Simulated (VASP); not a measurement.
Write the native input for VASP 6.6.1 that does the following.

```yaml
Task: single point
Functional: r2SCAN
Potentials_or_basis: VASP PAW PBE potentials, release 64 (P, Co)
Cutoff: 520 eV
k_mesh: 12 × 12 × 12
Occupations: fermi-dirac, width 0.1 eV
Spin: no spin polarisation
Dipole_correction: no
Further_INCAR_settings: ALGO = Normal; EDIFF = 1e-06; NBANDS = 14
```

Crystal: CoP.

```
P Co
1.0
     0.00000    2.34056    2.34056
     2.34056    0.00000    2.34056
     2.34056    2.34056    0.00000
P Co
1 1
Cartesian
  0.0000 0.0000 0.0000
  2.3406 2.3406 2.3406
```

The cell was built by a generator and needn't be a form met in nature.

The input as run:

POSCAR

```
CoP
1.0
    0.0000000000      2.3405646100      2.3405646100
    2.3405646100      0.0000000000      2.3405646100
    2.3405646100      2.3405646100      0.0000000000
P Co
1 1
Direct
    0.0000000000      0.0000000000      0.0000000000
    0.5000000000      0.5000000000      0.5000000000
```

INCAR.step1

```
SYSTEM = CoP
PREC     = Accurate       ! precision mode
ENCUT    = 520            ! plane-wave cutoff, eV
ISMEAR   = -5             ! smearing method
SIGMA    = 0.1            ! smearing width, eV
LREAL    = .FALSE.        ! projectors in reciprocal space
LASPH    = .TRUE.         ! aspherical terms in the spheres
NELM     = 100            ! most SCF steps
LMAXMIX  = 4              ! l up to which the mixer works
NBANDS   = 14             ! bands
GGA      = PE             ! functional
ALGO     = Normal         ! electronic algorithm
EDIFF    = 1E-4           ! SCF threshold, eV
LWAVE    = .TRUE.         ! write WAVECAR
LCHARG   = .FALSE.        ! write CHGCAR
```

INCAR.step2

```
SYSTEM = CoP
PREC     = Accurate       ! precision mode
ENCUT    = 520            ! plane-wave cutoff, eV
EDIFF    = 1E-6           ! SCF threshold, eV
ISMEAR   = -1             ! smearing method
SIGMA    = 0.1            ! smearing width, eV
LREAL    = .FALSE.        ! projectors in reciprocal space
LASPH    = .TRUE.         ! aspherical terms in the spheres
NELM     = 100            ! most SCF steps
ALGO     = Normal         ! electronic algorithm
ISIF     = 2              ! what is computed and relaxed
LWAVE    = .FALSE.        ! write WAVECAR
LCHARG   = .FALSE.        ! write CHGCAR
LMAXMIX  = 4              ! l up to which the mixer works
METAGGA  = R2SCAN         ! meta-GGA
LMIXTAU  = .TRUE.       
LORBIT   = 11             ! projections on sites
NBANDS   = 14             ! bands
ISTART   = 1
```

KPOINTS

```
Automatic mesh
0
G
  12 12 12
  0 0 0
```

Potentials or basis: VASP PAW PBE potentials, release 64 (P, Co).

The run is started by

```console
$ cat potpaw_PBE.64/P/POTCAR potpaw_PBE.64/Co/POTCAR > POTCAR
$ cp INCAR.step1 INCAR
$ mpirun -np 1 vasp_std > vasp.out
$ cp INCAR.step2 INCAR
$ mpirun -np 1 vasp_std > vasp.out
```

Results of the run:

The pressure is -8.0 GPa. The band gap on the k mesh is none (metal or under the smearing width). The valence electrons inside the program's atomic spheres are P 2.47; Co 8.40.

Caveat: the PAW data sets were made with another functional, which shifts forces and pressure a little; tetrahedron occupations give inexact forces and stress in metals.

Run time: 80 s on 1 thread of AMD EPYC 9R45 (Zen 5), with other jobs on the host, peak memory 0.15 GiB.
